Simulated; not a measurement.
# Thickness series of a Pt/LiF/Al junction, part 3 of 6

Wanted: T(E), the conductance and its decay constant for Pt/LiF/Al. The lower electrode is Pt fcc(111), the upper one Al fcc(111); the barrier is LiF rock salt(111) (F and F faces). In the first transport cell, after relaxation, the nearest pair of electrode and barrier is Pt–F at 2.19 Å, along the normal, at the lower face and Al–F at 1.82 Å, along the normal, at the upper one. All share a net of side 2.878 Å, which strains the lower electrode by +2.5 %, the upper one by +0.8 % and the barrier by +0.0 %, against typed lattice constants near PBE's. The first steps treat the bulk electrodes alone.

PBE DFT, plane waves, PAW files (the session's first sound run).

So far. Step 4 (Relaxing the interfaces): The largest force component on a free atom ends at 0.028 eV/Å. The work functions of the outer faces are 5.62 and 4.04 eV.

**5. The open system: T(E)**

This step: PBE DFT, plane waves, PAW files; ballistic transmission by layer matching between semi-infinite leads.

System of this step: Pt/LiF/Al. The cell holds 25 atoms: 8 Pt, 5 F, 4 Li and 8 Al. Cell: a = 2.878 Å, b = 2.878 Å, c = 59.163 Å, α = 90.0°, β = 90.0°, γ = 120.0°. Regions: left electrode, 8 atoms (8 Pt); barrier, 9 atoms (5 F and 4 Li); right electrode, 8 atoms (8 Al). Vacuum lies along c.

The relaxed core is set between ideal electrode layers (this cell holds 9 atomic planes between the electrodes; where that differs from the relaxed slab, whole periods were copied in or cut out without a new relaxation), which the solver continues as semi-infinite leads. A wide energy window on a coarse mesh (18×18) shows where the Fermi level lies against the barrier's bands; the projected density of states shows how far the metals' states reach in.

Input file input.yaml:

```yaml
crystal:
  lattice:
    - [2.878, 0.0, 0.0]
    - [-1.439, 2.4924211121, 0.0]
    - [0.0, 0.0, 59.1626719284]
  atoms:
    - { symbol: Pt, position: [0.66666667, 0.33333333, 0.1183178476] }
    - { symbol: Pt, position: [0.0, 0.0, 0.1560362721] }
    - { symbol: Pt, position: [0.33333333, 0.66666667, 0.1937546967] }
    - { symbol: Pt, position: [0.66666667, 0.33333333, 0.2314731213] }
    - { symbol: Pt, position: [0.0, 0.0, 0.2691915458] }
    - { symbol: Pt, position: [0.33333333, 0.66666667, 0.3069099704] }
    - { symbol: Pt, position: [0.66666667, 0.33333333, 0.3446283949] }
    - { symbol: Pt, position: [0.0, 0.0, 0.3821277665] }
    - { symbol: F, position: [0.0, 0.0, 0.4191096252] }
    - { symbol: Li, position: [0.33333333, 0.66666667, 0.435111098] }
    - { symbol: F, position: [0.66666667, 0.33333333, 0.4577808649] }
    - { symbol: Li, position: [0.0, 0.0, 0.4751883679] }
    - { symbol: F, position: [0.33333333, 0.66666667, 0.4977568989] }
    - { symbol: Li, position: [0.66666667, 0.33333333, 0.5151310604] }
    - { symbol: F, position: [0.0, 0.0, 0.5377246521] }
    - { symbol: Li, position: [0.33333333, 0.66666667, 0.5552046308] }
    - { symbol: F, position: [0.66666667, 0.33333333, 0.5765556018] }
    - { symbol: Al, position: [0.66666667, 0.33333333, 0.6073078737] }
    - { symbol: Al, position: [0.0, 0.0, 0.6468094372] }
    - { symbol: Al, position: [0.33333333, 0.66666667, 0.6859548897] }
    - { symbol: Al, position: [0.66666667, 0.33333333, 0.7251003423] }
    - { symbol: Al, position: [0.0, 0.0, 0.7642457948] }
    - { symbol: Al, position: [0.33333333, 0.66666667, 0.8033912473] }
    - { symbol: Al, position: [0.66666667, 0.33333333, 0.8425366999] }
    - { symbol: Al, position: [0.0, 0.0, 0.8816821524] }
kpoints:
  mp_grid: { grid: [12, 12, 1] }
scf:
  occupations: { method: fermi_dirac, width: 0.1 }
  max_iter: 150
hamiltonian:
  xc: pbe
output:
  transmission:
    kmesh: [18, 18]
    e_range: [-2.5, 2.5]
    de: 0.1
    leads: [[3, 4], [21, 22]]
  dos: { projected: true, e_range: [-6, 5], de: 0.05 }
  write_potential: true
  write_density: true
  volumetric_format: npy
  elf: true
```

Command:

```
$ dft run input.yaml --threads 4 --pin off --max-ram 10240MiB --backend cpu --events-out ev --progress --plain --runs-dir out
```

Numbers of over 12 decimals in the logs are rounded to 6 here.

Output:

```text
[...]
Crystal: 25 atoms, lattice volume = 424.385 Å³
Basis set: ecut = 420 eV, 8285 PW (Γ)
Bands: 133, of which v1, the nominal top of the filled ones, is band 108 counted from 1 (107 counted from 0)
Symmetry: 6 space group operations
[...]
k-points: 19 of 144 (time reversal used)
[...]
SCF iter   1: F=—  HF=-109356.637902 eV  |F-HF|=—  |Δ(HF+E_count)|=         —  Δρ=2.02e-2  dr2=2.74e2  ethr=1.77e-3  ⟨swp⟩=6.8  Hψ=10132  notcnv=0  defer=108
[...]
SCF iter  11: F=-109355.999796 eV  HF=-109355.999796 eV  |F-HF|=3.26e-8  |Δ(HF+E_count)|=   7.17e-9  Δρ=1.55e-6  dr2=3.13e-8  ethr=4.65e-11  ⟨swp⟩=2.5  Hψ=4366  notcnv=0
SCF 1 converged in 11 iterations: F = -109355.999796 eV  dr2 = 3.13e-8
[...]
transmission: 184 of 1813 steps passed
transmission: 365 of 1813 steps passed
[...]
transmission: 1813 of 1813 steps passed
WARN: The output density's exchange-correlation potential varies sharply where the density is thin. Do not read a vacuum level from v_tot or v_xc, or from such a field of the output density. On a cell that repeats whose density bears no net charge and no dipole along the vacuum's axis use v_es (v_loc + v_h of the components); under efield.dipole_correction with no amplitude use v_es + v_field, which holds any externa [...]
SCF converged after 11 iterations
Free energy (F): -109355.999796 eV
[...]
Internal energy: -109355.420205 eV  (E = F + TS)
E sigma→0 (E₀):  -109355.710000 eV
Entropy (-TS):   -0.579591 eV (-23.184 meV/atom)
Fermi energy:    8.805499 eV
[...]
--- Band table (eV; the first three rows and the last of 19) ---
  k-point 0: bands = [... 104 lower, 7.7534, 7.7534, 7.9824, 8.2315, 8.2315, 8.6418, 8.6418, 8.8809, ... 21 higher]
  k-point 1: bands = [... 104 lower, 7.5569, 7.7846, 7.8872, 8.2035, 8.2501, 8.6602, 8.7643, 8.9018, ... 21 higher]
  k-point 2: bands = [... 104 lower, 7.7644, 7.8637, 7.9863, 8.2930, 8.6869, 8.7054, 8.9561, 9.4882, ... 21 higher]
  k-point 18: bands = [... 104 lower, 8.3643, 8.3867, 8.4414, 8.4608, 8.5909, 8.6046, 8.6237, 8.8007, ... 21 higher]
--- Transmission ---
  basis      : 61 plane waves across, 49 finite elements along
  points     : 37, standing for a mesh of 18 x 18
  energies   : 51 from -2.500000 to 2.500000 eV about the Fermi level, 0.100000 eV apart; the leads are filled to 0.000000 eV, and channels, transmission and decay are at 0.000000 eV
  crystal 0  : Pt1, at the sites [3, 4], period 2.2315 Å, over 15.62 Å; its Hamiltonian steps by up to 10.8 meV
    offset         : up to 0.0000 Å between an atom of the period and one for which it stands
    channels       : 2.138889e0 a spin
    conductance    : none, the energies end too early or step too widely for 300 K: set another output.transmission.e_range or a lower de, or, where they end at an eighth of basis.ecutwfc, a higher one
    slowest decay  : 0.1840 /Å at (0.3333, 0.3333)
  crystal 1  : Al1, at the sites [21, 22], period 2.3159 Å, over 16.21 Å; its Hamiltonian steps by up to 15.9 meV
[...]
channels       : 1.336420e0 a spin
[...]
slowest decay  : 0.0972 /Å at (0.3333, 0.3333)
  junction   : crystal 0 to crystal 1, 14.11 to 43.36 Å
    transmission   : 3.157919e-7 a spin
[...]
```

Run time: 49 s. Hardware: 4 threads of Intel Xeon Platinum 8559C (Emerald Rapids), shared host; peak memory 2.1 GiB.

Numbers from this step:

* free energy: -109355.9998 eV
* Fermi energy: 8.805 eV
* level to which the leads are filled: 0 eV from the Fermi level
* transmission at the Fermi level (a spin, zone mean): 3.16e-7
* channels of the lower lead: 2.139
* channels of the upper lead: 1.336
* potential step in the lower lead: 10.8 meV
* potential step in the upper lead: 15.9 meV

One spin. Transmission, zone mean against energy, zero at the Fermi level:

| energy (eV) | transmission, zone mean |
| --- | --- |
| -2.50 | 9.3e-6 |
| -2.40 | 4.4e-6 |
| -2.20 | 2.0e-6 |
| -2.10 | 1.5e-6 |
| -2.00 | 1.2e-6 |
| -1.80 | 7.8e-7 |
| -1.70 | 6.5e-7 |
| -1.60 | 5.1e-7 |
| -1.40 | 3.6e-7 |
| -1.30 | 3.0e-7 |
| -1.10 | 2.2e-7 |
| -1.00 | 1.9e-7 |
| -0.90 | 1.7e-7 |
| -0.70 | 1.5e-7 |
| -0.60 | 1.4e-7 |
| -0.50 | 1.5e-7 |
| -0.30 | 1.8e-7 |
| -0.20 | 2.0e-7 |
| -0.10 | 1.9e-7 |
| 0.00 | 3.2e-7 |
| 0.10 | 2.6e-7 |
| 0.20 | 2.5e-7 |
| 0.30 | 3.0e-7 |
| 0.50 | 1.5e-7 |
| 0.60 | 1.4e-7 |
| 0.70 | 1.4e-7 |
| 0.90 | 1.4e-7 |
| 1.00 | 1.5e-7 |
| 1.10 | 1.3e-7 |
| 1.30 | 1.2e-7 |
| 1.40 | 1.3e-7 |
| 1.60 | 1.3e-7 |
| 1.70 | 1.3e-7 |
| 1.80 | 1.3e-7 |
| 2.00 | 1.3e-7 |
| 2.10 | 1.4e-7 |
| 2.20 | 1.4e-7 |
| 2.40 | 1.4e-7 |
| 2.50 | 1.5e-7 |

One spin. Open channels, zone mean against energy, zero at the Fermi level:

| energy (eV) | lower lead | upper lead |
| --- | --- | --- |
| -2.50 | 1.55 | 1.18 |
| -2.30 | 1.49 | 1.07 |
| -2.20 | 1.66 | 1.16 |
| -2.00 | 1.83 | 1.14 |
| -1.80 | 1.88 | 0.994 |
| -1.60 | 1.77 | 1.09 |
| -1.50 | 1.64 | 1.17 |
| -1.30 | 1.61 | 1.19 |
| -1.10 | 1.63 | 1.19 |
| -0.90 | 1.61 | 1.23 |
| -0.80 | 1.61 | 1.21 |
| -0.60 | 1.61 | 1.28 |
| -0.40 | 1.84 | 1.26 |
| -0.30 | 2.01 | 1.28 |
| -0.10 | 2.22 | 1.35 |
| 0.00 | 2.14 | 1.34 |
| 0.10 | 1.53 | 1.34 |
| 0.30 | 1.16 | 1.43 |
| 0.40 | 0.852 | 1.43 |
| 0.60 | 0.694 | 1.45 |
| 0.80 | 0.75 | 1.50 |
| 0.90 | 0.731 | 1.56 |
| 1.10 | 0.769 | 1.56 |
| 1.30 | 0.769 | 1.54 |
| 1.50 | 0.824 | 1.60 |
| 1.60 | 0.824 | 1.61 |
| 1.80 | 0.824 | 1.69 |
| 2.00 | 0.852 | 1.67 |
| 2.20 | 0.907 | 1.73 |
| 2.30 | 0.889 | 1.76 |
| 2.50 | 0.889 | 1.73 |

Transmission over k1 and k2. At 0.0000 eV from the Fermi level.

Ten even steps from '0' (0.00 × 1e-6) to '9' (3.44 × 1e-6):
```
009000009000000000
091100001190000000
001000000010000000
000000000000000000
000000000000000000
000000111100000000
000000133310000000
091000134431000190
001000134243100010
009100013443100019
000000001333100000
000000000111100000
000000000000000000
000000000000000000
000000001000000010
000000009110000119
000000000090000090
000000000000000000
```
Columns: k1 (b1) from -0.5 to 0.444; rows upwards: k2 (b2) from -0.5 to 0.444.

Open channels of the lower lead over k1 and k2. At 0.0000 eV from the Fermi level.

Ten even steps from '0' (0.00) to '9' (3.00):
```
996699966996369636
669999999966363363
669666366696663036
999666336669999339
999666636666999666
699336666663399633
669633666663369666
969666666666666969
699666666966666699
996966666666666696
666696336666633696
633699336666663399
966699966663666699
993399996663366699
663036669666366696
636336366999999996
963696369966999669
696699669696699669
```
Columns: k1 (b1) from -0.5 to 0.444; rows upwards: k2 (b2) from -0.5 to 0.444.

Open channels of the upper lead over k1 and k2. At 0.0000 eV from the Fermi level.

Values, 12 rows by 16 columns, each cell a mean:
```
1.89 1.07 1.56 1.56 1.00 1.00 1.52 1.37 1.37 1.74 2.00 2.15 1.59 1.44 2.19 2.04
1.37 1.74 1.78 1.19 1.00 1.00 1.00 1.30 1.37 1.74 1.78 1.78 1.59 0.56 1.37 1.96
1.89 1.00 1.00 1.00 1.00 1.00 1.00 1.00 1.00 1.00 1.00 1.30 1.48 1.33 1.59 1.37
1.30 1.00 1.00 1.00 1.00 1.00 1.00 1.00 1.00 1.00 1.00 1.00 1.19 1.33 2.11 2.04
1.96 1.59 1.22 1.00 1.00 1.00 1.00 1.00 1.00 1.00 1.00 1.00 1.00 1.67 1.74 1.96
1.89 1.22 1.67 1.00 1.00 1.00 1.00 1.00 1.00 1.00 1.00 1.00 1.00 1.22 1.59 1.37
2.00 1.85 1.56 1.56 1.00 1.00 1.00 1.00 1.00 1.00 1.00 1.00 1.00 1.00 1.52 1.37
1.41 2.00 1.78 1.19 1.00 1.00 1.00 1.00 1.00 1.00 1.00 1.00 1.00 1.00 1.00 1.30
1.96 1.81 2.11 1.67 1.48 1.11 1.00 1.00 1.00 1.00 1.00 1.00 1.00 1.00 1.00 1.00
1.37 1.52 0.78 0.63 1.56 1.33 1.52 1.67 1.00 1.00 1.00 1.00 1.00 1.00 1.52 1.67
2.00 2.15 2.22 1.19 1.93 2.22 2.00 1.41 1.67 1.59 1.22 1.00 1.00 1.67 1.74 1.07
2.00 2.00 1.78 1.48 1.85 1.56 1.85 2.00 1.67 1.74 1.67 1.30 1.67 1.44 1.59 1.67
```
Columns: k1 (b1) from -0.5 to 0.444; rows upwards: k2 (b2) from -0.5 to 0.444.

Projected DOS an atom over height of the atomic layer and energy from the Fermi level. Layers: Pt Pt Pt Pt Pt Pt Pt Pt F Li F Li F Li F Li F Al Al Al Al Al Al Al Al; projections on atoms miss part of the total, and the computed bands can run out at the top of the range; a column is the mean of 2 neighbouring layers, the last of those left over.

Ten even steps from '0' (0.00 states/eV) to '9' (2.24 states/eV), each cell a mean:
```
0000000012222
0000000001112
0000000012122
0000000001111
0000000012212
0000000001112
1111000001112
0110000001122
1111000001212
5556000001111
9777000001112
8556000001111
6556000001111
7776000001112
7556000001111
9768000001111
8887110001111
5776593001111
5665458301112
4555234801111
6556333431111
4665424451111
```
Columns: height of the atomic layer (Å) from 8.12 to 52.2 (not evenly spaced); rows upwards: energy from the Fermi level (eV) from -6 to 5.

Valence density in the ca plane at fractional y = 0.000, with atoms of Pt and F and Li and Al within 0.2 Å of it. It is the smooth field of the valence electrons, not physical close to the nuclei.

Ten steps, logarithmic in the rise over the least value, from '0' (0 e/Å³) to '9' (12 e/Å³), each cell a mean:
```
99853222111122223689963479841000047620000036
77642233221233322477752246520001112201100014
44322344432344432344421112210012210012221001
22222355432355532222210000000123320013321000
33222355432345432233321001100123310012321000
66532234322234322356542134320011111001110012
88752222211122223589863368741000035410000025
99863222111112223699973489951000068730000037
```
Columns run along c (16.0 Å, from fractional 0.27 to 0.54 of the cell), rows up along a (2.9 Å). Atoms in or near the plane, at fractional coordinates: Pt at (0.27, 0.00), Pt at (0.38, 0.00), F at (0.42, 0.00), Li at (0.48, 0.00).

ELF in the ca plane at fractional y = 0.000, with atoms of Pt and F and Li and Al within 0.2 Å of it. It is the smooth field of the valence electrons, not physical close to the nuclei.

Values in units of 1e-1, 5 rows by 16 columns, each cell a mean:
```
2.4 2.0 1.7 2.4 3.4 6.5 3.2 7.4 5.1 0.5 2.6 3.2 0.6 2.1 7.5 5.7
2.9 2.9 2.6 3.2 2.6 3.5 1.8 4.0 1.7 3.2 3.0 1.4 4.6 0.6 4.4 1.9
3.4 3.3 2.9 4.0 2.3 2.7 1.4 0.6 0.3 4.5 4.7 2.2 6.2 0.4 0.7 0.3
2.6 2.6 2.3 2.7 2.9 4.7 2.3 6.1 3.1 2.1 1.8 1.0 3.1 1.0 6.5 3.4
2.4 1.9 1.5 2.3 3.3 6.7 3.5 6.8 5.5 0.2 3.9 4.8 0.2 2.5 7.0 6.1
```
Columns run along c (16.0 Å, from fractional 0.29 to 0.56 of the cell), rows up along a (2.9 Å). Atoms in or near the plane, at fractional coordinates: Pt at (0.38, 0.00), F at (0.42, 0.00), Li at (0.48, 0.00), F at (0.54, 0.00).

Electrostatic potential energy in the ca plane at fractional y = 0.000, with atoms of Pt and F and Li and Al within 0.2 Å of it. With pseudopotentials it is smooth inside the atoms' cores, unlike the true potential.

Values in eV, 5 rows by 16 columns, each cell a mean:
```
  9  10  11   9  -5 -45  -7 -18   4  12  -2  -4  11  11 -18   2
  3   1   6  -2   7  -7   9  12  10  11  10  10  11   9  10   9
 -3  -7   2 -12   9   8  12  12   9  11  12  12  11   8  11   8
  6   5   8   3   5 -23   5   6  10  12   8   7  11  10   5   9
 10  11  12  10  -9 -46 -11 -27   0  12  -6  -9  11  12 -26  -2
```
Columns run along c (16.0 Å, from fractional 0.29 to 0.56 of the cell; values clipped at the 3rd and 97th percentile), rows up along a (2.9 Å). Atoms in or near the plane, at fractional coordinates: Pt at (0.38, 0.00), F at (0.42, 0.00), Li at (0.48, 0.00), F at (0.54, 0.00).

At the Fermi level the transmission is 3.2e-7, as a zone mean for one spin on this coarse mesh. At the Fermi level the layers of this cell's barrier hold from 9.0e-5 to 0.15 states an eV and atom. In the worse lead the potential repeats within 16 meV, which the program lets pass.

(Part 3 of 6 ends here.)

[Logs are printed without paths, hosts, clocks, repeated set-up lines and the standing remarks that a program may print on its own settings, such as how far it seeks lower states.]

[Hosts, paths, dates, database ids (printed as entryN), source tags and the programs' standing remarks are cut or masked in the printed files.]
